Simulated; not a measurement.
# A trial form of Si4Ge

All numbers below come from DFT PBE, scalar-relativistic, plane waves, PAW. Cutoff 420 eV, Gaussian smearing, Γ-centred meshes. Cell and atoms relax first on a coarse mesh, the cell is then made exact in the group found at 0.06 to 0.08 Å, and last on a converged mesh; the steps can't lower the symmetry of their start. No spin polarisation.

The guess for Si4Ge was proposed by analogy with related compounds (R-3m, No. 166). Its size is a guess.

```
Si Ge
1.0
     1.93500    1.11717   15.80000
    -1.93500    1.11717   15.80000
     0.00000   -2.23435   15.80000
Si Ge
8 2
Direct
  0.22500 0.22500 0.22500
  0.57500 0.57500 0.57500
  0.97500 0.97500 0.97500
  0.62500 0.62500 0.62500
  0.02500 0.02500 0.02500
  0.37500 0.37500 0.37500
  0.77500 0.77500 0.77500
  0.42500 0.42500 0.42500
  0.17500 0.17500 0.17500
  0.82500 0.82500 0.82500
```

The zero of energy is the elements' standard structures at the same level; no fitted shifts are applied.

Question: Describe the relaxed structure.

Answer: The symmetry stays R-3m (No. 166). The volume per atom grows by 2.7 %, from 20.5 to 21.1 Å³. The shortest distance goes from 2.37 Å (Si–Ge, Ge–Ge and Si–Si) to 2.37 Å (Si–Si). Conventional cell: a = 3.905 Å, c = 47.838 Å. Si on its first site is surrounded by 3 Si at 2.38 Å and 1 Ge at 2.42 Å; around Si on its second site lie 4 Si at 2.37–2.38 Å; Si on its third site is surrounded by 4 Si at 2.37–2.38 Å; Si on its fourth site has 4 Si at 2.37–2.38 Å; Ge is surrounded by 1 Si at 2.42 Å and 3 Ge at 2.43 Å.

```
Si Ge
1.0
     1.95234    1.12718   15.94584
    -1.95234    1.12718   15.94584
     0.00000   -2.25437   15.94584
Si Ge
8 2
Direct
  0.22663 0.22663 0.22663
  0.57609 0.57609 0.57609
  0.97523 0.97523 0.97523
  0.62567 0.62567 0.62567
  0.02477 0.02477 0.02477
  0.37433 0.37433 0.37433
  0.77337 0.77337 0.77337
  0.42391 0.42391 0.42391
  0.17605 0.17605 0.17605
  0.82395 0.82395 0.82395
```

Question: How does it come out in energy, and is it a metal?

Answer: The formation energy is +0.011 eV/atom. The gap on the 12×12×12 mesh of the 10-atom cell is 0.36 eV.

The formation energy is too near zero to say whether this cell lies below the elements.

The last run used Gaussian smearing of 0.02 eV. Kohn–Sham gaps at this level usually fall short of measured ones. Small gaps are read on the mesh alone, and bands can cross between its points. A later test with randomly moved atoms came back to the same energy, though modes that don't fit the test's cell weren't probed.

Of two of the runs behind this (PBE cell relaxation; inputs of 10 atoms), the shorter needed 13 s of wall time and the longer 1.9 min, on one thread of AMD EPYC 9R45 (Zen 5). Launch command: `dft run input.yaml --threads 1 --pin off --max-ram 2560MiB --backend cpu --events-out ev --progress --plain --runs-dir out`. The hosts were shared, so the times are rough. The program was a development build.
